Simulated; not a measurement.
Rb, A15: geometry optimisation

All numbers below come from an electronic-structure code, DFT, revPBE, plane waves (420 eV) with PAW, scalar-relativistic. The PAW files were generated under PBE, with cores re-solved for the functional.

k-point mesh 3×3×3, Fermi-Dirac smearing 0.1 eV, no spin polarisation. Cell and atoms relax.

Starting structure:

```
Rb
1.0
     8.86563    0.00000    0.00000
     0.00000    8.86563    0.00000
     0.00000    0.00000    8.86563
Rb
8
Cartesian
  0.0000 0.0000 0.0000
  4.4328 4.4328 4.4328
  2.2164 0.0000 4.4328
  6.6492 0.0000 4.4328
  4.4328 2.2164 0.0000
  4.4328 6.6492 0.0000
  0.0000 4.4328 2.2164
  0.0000 4.4328 6.6492
```

Q: The pressure at the start is 0.4 GPa. By how much does the volume change?

A: From 87.10 to 100.59 Å³ per atom, 15.5 %. The final cell has a = 9.301 Å.

Q: How much energy does the relaxation gain?

A: 16.6 meV per atom.

Path of the relaxation (the plane waves are chosen anew near the end, which can shift the energy a little):

| step | E − E(final) (meV/atom) | V (Å³/atom) | P (GPa) | max force (eV/Å) |
| --- | --- | --- | --- | --- |
| 0 | 16.62 | 87.104 | 0.43 | 0.000 |
| 1 | 12.87 | 88.601 | 0.37 | 0.000 |
| 2 | 0.35 | 98.760 | 0.05 | 0.000 |
| 3 | 0.02 | 100.589 | 0.01 | 0.000 |
| 4 | 0.00 | 100.589 | 0.01 | 0.000 |

Time and hardware: the revPBE relaxation behind this (8 atoms in its input) needed 11 s (wall time) on 4 threads of Arm Neoverse V1, with a peak memory of 1 GiB. The command was `dft run input.yaml --threads 4 --pin off --max-ram 8192MiB --backend cpu --events-out ev --progress --plain --runs-dir out`. The host was shared with other jobs. The program was a development build.
